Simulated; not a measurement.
SiSnHCl (chair-type functionalised monolayer) from LDA to hybrids

All numbers come from an electronic-structure code. Note: simulated data, non-magnetic, for a generated structure that need not be the stable one.

SiSnHCl as a chair-type functionalised monolayer, relaxed with r2SCAN. The sheet's in-plane cell has a = 4.319 Å, b = 4.319 Å (γ = 120.0°), and its outermost atoms lie 4.56 Å apart along the normal. Si has 1 H at 1.50 Å and 3 Sn at 2.60 Å; Sn has 1 Cl at 2.33 Å and 3 Si at 2.60 Å; H has 1 Si at 1.50 Å; Cl has 1 Sn at 2.33 Å.

```
Si Sn H Cl
1.0
     4.31880    0.00000    0.00000
    -2.15940    3.74019    0.00000
     0.00000    0.00000   32.85307
Si Sn H Cl
1 1 1 1
Direct
  0.33333 0.66667 0.31491
  0.66667 0.33333 0.29270
  0.33333 0.66667 0.36049
  0.66667 0.33333 0.22177
```
Periodic in the plane only; c spans the vacuum.

Relaxed lattice by functional, symmetry kept:

| functional | k mesh | a (Å) | thickness (Å) |
| --- | --- | --- | --- |
| PBE | 6×6×1 | 4.365 | 4.59 |
| r2SCAN | 6×6×1 | 4.319 | 4.56 |
| PBEsol | 6×6×1 | 4.310 | 4.56 |
| LDA | 6×6×1 | 4.263 | 4.54 |
| HSE06 | 6×6×1 | 4.319 | 4.55 |

Gaps on the r2SCAN cell, each the least over its mesh and the special points:
```tsv
level	k mesh	gap (eV)	kind	edges	least direct gap (eV)
LDA	12×12×1	0.90	direct	Γ	0.90
PBE	12×12×1	1.04	direct	Γ	1.04
PBE+SOC	12×12×1	0.96	direct	Γ	0.96
r2SCAN	12×12×1	1.31	direct	Γ	1.31
HSE06	6×6×1	1.72	direct	Γ	1.72
HSE06+SOC	6×6×1	1.62	direct	Γ	1.62
PBE0	6×6×1	2.34	direct	Γ	2.34
r2SCAN0	6×6×1	2.46	direct	Γ	2.46
LC-ωPBE	6×6×1 alone	6.10	direct	Γ	6.10
```
PBE, PBE+SOC: smearing of 0.02 eV; the others have fixed occupations.
Wave cutoffs: 420 eV, 500 eV (r2SCAN, r2SCAN0).
A mesh marked alone had no extra points solved.

With HSE06 the gap is 1.72 eV and direct, at Γ. Spin-orbit coupling changes the PBE gap by -0.079 eV, to 0.96 eV. Spin-orbit coupling changes the HSE06 gap by -0.095 eV, to 1.62 eV.

r2SCAN covers 40 % of the step from PBE to HSE06, while HSE06 needs about 8 times r2SCAN's rough cost (on a coarser mesh). For gaps to 0.1 eV, spin-orbit coupling (up to 0.10 eV here) is at the margin. All these functionals give a gap of the same kind, direct.

Only the levels marked +SOC include spin-orbit coupling.

For some runs the program warns that the potential is rough where the density is thin, which bears on empty states near the vacuum.

Timing: 14 timed runs behind this (inputs of 4 atoms) took 8.8 s to 11 min of wall time each (median 50 s), on 4 threads of Arm Neoverse V1. Of these: LDA single point, 8.8 s; LDA relaxation, 14 s; PBEsol relaxation, 17 s; PBE0 single point, 2.6 min; r2SCAN0 single point, 4.4 min; LC-wPBE single point, 6.1 min. Launch command: `dft run input.yaml --threads 4 --pin off --max-ram 5529MiB --backend cpu --events-out ev --progress --plain --runs-dir out`. The times give a sense of scale, and aren't a controlled comparison. The hosts were shared, so the times are rough. The program was a development build.
